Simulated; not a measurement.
# Stability checks on a candidate for Li3Pb

The structure comes from a generated guess, relaxed at this level; another structure or a mixture of phases may lie lower.

Theory: DFT PBE, scalar-relativistic, plane waves, PAW. Plane waves to 420 eV, a 6×6×6 mesh through Γ for the 8-atom cell and 0.10 eV Gaussian smearing; no spin polarisation.

```
Li Pb
1.0
     4.01449    2.31777    2.72893
    -4.01449    2.31777    2.72893
     0.00000   -4.63553    2.72893
Li Pb
6 2
Direct
  0.97070 0.25000 0.52930
  0.02930 0.75000 0.47070
  0.75000 0.47070 0.02930
  0.25000 0.52930 0.97070
  0.47070 0.02930 0.75000
  0.52930 0.97070 0.25000
  0.50000 0.50000 0.50000
  0.00000 0.00000 0.00000
```

Energies over the elements count from the elements' standard structures at the same level, with no fitted energy shifts.

Question: These tests were run: energy against the elements; phonons at Γ. What do they show?

Answer:

```
                       test                       result
energy against the elements                −0.29 eV/atom
               phonons at Γ  lowest optical mode 28 cm⁻¹
```

It fails none of these tests. Whether a mixture of other phases lies lower isn't tested here. Phonons away from Γ weren't computed.

Spin–orbit coupling, which can matter for Pb, is left out. The run for the phonons used a 6×6×6 k mesh and Fermi–Dirac smearing of 0.15 eV.

Wall-clock times, where recorded: PBE single point (8 atoms), 2.1 s; PBE cell relaxation (8 atoms), 37 s; PBE phonon run, 9.1 min. They ran on one thread of Arm Neoverse V1. The times give a sense of scale, and aren't a controlled comparison. The hosts were shared, so the times are rough. The program was a development build.
